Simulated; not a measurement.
# LiHO: reading a single point

```
CELL_PARAMETERS angstrom
3.41815 0.00000 0.00000
0.08374 3.46634 0.00000
0.00000 0.00000 24.64378
ATOMIC_POSITIONS crystal
O 0.03313 0.52714 0.48203
O 0.05874 0.55478 0.65509
O 0.52046 0.00781 0.41518
O 0.54444 0.04310 0.58742
H 0.00192 0.50291 0.34491
H 0.03794 0.53911 0.51856
H 0.50751 0.01601 0.37709
H 0.52714 0.03706 0.55067
Li 0.01621 0.02489 0.44726
Li 0.04765 0.05264 0.62107
Li 0.52121 0.51536 0.44803
Li 0.54918 0.54980 0.62116
```

The numbers come from plane-wave PAW DFT: RPBE, dipole correction along c with an applied field of -0.083 V/Å, no spin polarisation, 420 eV, 5×5×1 (shifted by 0.5, 0, 0 steps) k points, fermi-dirac occupations (width 0.1 eV). Nothing was relaxed.

Task: Where is the largest force?

Result: The largest is on H6: 3.99 eV/Å, components (0.02, 0.12, 3.99). It makes 179° with the line to a nearest neighbour, O1 at 0.90 Å, pointing away from it.

Task: Metal or insulator?

Result: It is a metal, with about 8.6 states/eV a cell as the mean within 0.25 eV of the Fermi level, mostly O p (75 %) and H s (24 %).

Origin: a slab in vacuum, so it need not be a known compound. Caveats: the exchange-correlation potential is rough where the density is thin; many states at the Fermi level without spin polarisation, so a magnetic state may lie lower; the k mesh is coarse if the cell is a metal; atoms or cell far from equilibrium; forces of this functional can be a tenth off on these datasets; stress is the mean over slab and vacuum.

The run behind this (12 atoms in its input) took 21 s of wall time on 2 threads (processor not recorded). The program was a development build.
